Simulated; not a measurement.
## PaSb (zincblende structure)

Level of theory: DFT, PBE+U (U_eff = 2 eV on Pa 5f), scalar-relativistic, collinear spin; plane waves to 420 eV with PAW datasets, 8×8×8 k-mesh, Gaussian smearing of 0.05 eV; PAW files: the program's generated set soft_2.

```yaml
crystal:
  lattice:
    - [0.00000, 3.57168, 3.57168]
    - [3.57168, 0.00000, 3.57168]
    - [3.57168, 3.57168, 0.00000]
  atoms:
    - { symbol: Pa, position: [0.00000, 0.00000, 0.00000] }
    - { symbol: Sb, position: [0.25000, 0.25000, 0.25000] }
```

This is a trial structure: such lanthanide and actinide compounds mostly take the rock-salt structure.

Magnetic state: ferromagnetic, site spin moments Pa 1.58 μB.

The geometry was relaxed with PBE+U and stays fixed; the gap of the first row includes a band path, the others are on their meshes. A negative pressure means that the level wants a smaller cell.

```tsv
level	k-mesh	gap (eV)	P (GPa)	largest spin moment (μB)	f electrons (Löwdin)
PBE+U (U_eff = 2 eV on Pa 5f)	8×8×8	0.09	0.0	1.58	1.85
PBE+U (U_eff = 5 eV on Pa 5f)	8×8×8	0.89	2.2	1.77	2.03
```

**Question.** What do the gap, the largest spin moment and the pressure become under PBE+U (U_eff = 6 eV on Pa 5f) (8×8×8)?

**Answer.** Gap 0.90 eV, pressure 2.5 GPa, largest spin moment 1.78 μB.

**Reading the ladder.**

To first order a pressure P at this geometry moves the equilibrium volume by ΔV/V ≈ P/B0, with B0 = 32 GPa from PBE+U's equation of state: PBE+U (U_eff = 5 eV on Pa 5f) 2.23/32.4 = +6.9 %, about 48.7 Å³/atom; PBE+U (U_eff = 6 eV on Pa 5f) 2.52/32.4 = +7.8 %, about 49.1 Å³/atom (from 45.56). These are estimates, not relaxations.

From U = 2 to 6 eV on Pa the pressure goes from 0.0 to 2.5 GPa, the gap on the mesh from 0.09 eV (close to the smearing width) to 0.90 eV, and the largest spin moment goes from 1.58 to 1.78 μB. A larger U localises the open shell and takes it out of the bonding, so the cell wants to grow.

No row holds spin–orbit coupling, which matters for elements this heavy.

Gaps under 0.15 eV aren't resolved from a metal at this smearing.

With a Hubbard U or exact exchange the result depends on the state in which the open shell ends, and a lower one can't be excluded.

Pressures are a third of the stress tensor's trace.

Cost: 10 of the runs behind this (inputs of 2 atoms) needed 37 to 99 s of wall time each (median 45 s), on 2 threads of Arm Neoverse V1. Launch command: `dft run input.yaml --threads 2 --pin off --max-ram 3072MiB --backend cpu --events-out ev --progress --plain --runs-dir out`. The hosts were shared, so the times are rough. The program was a development build.
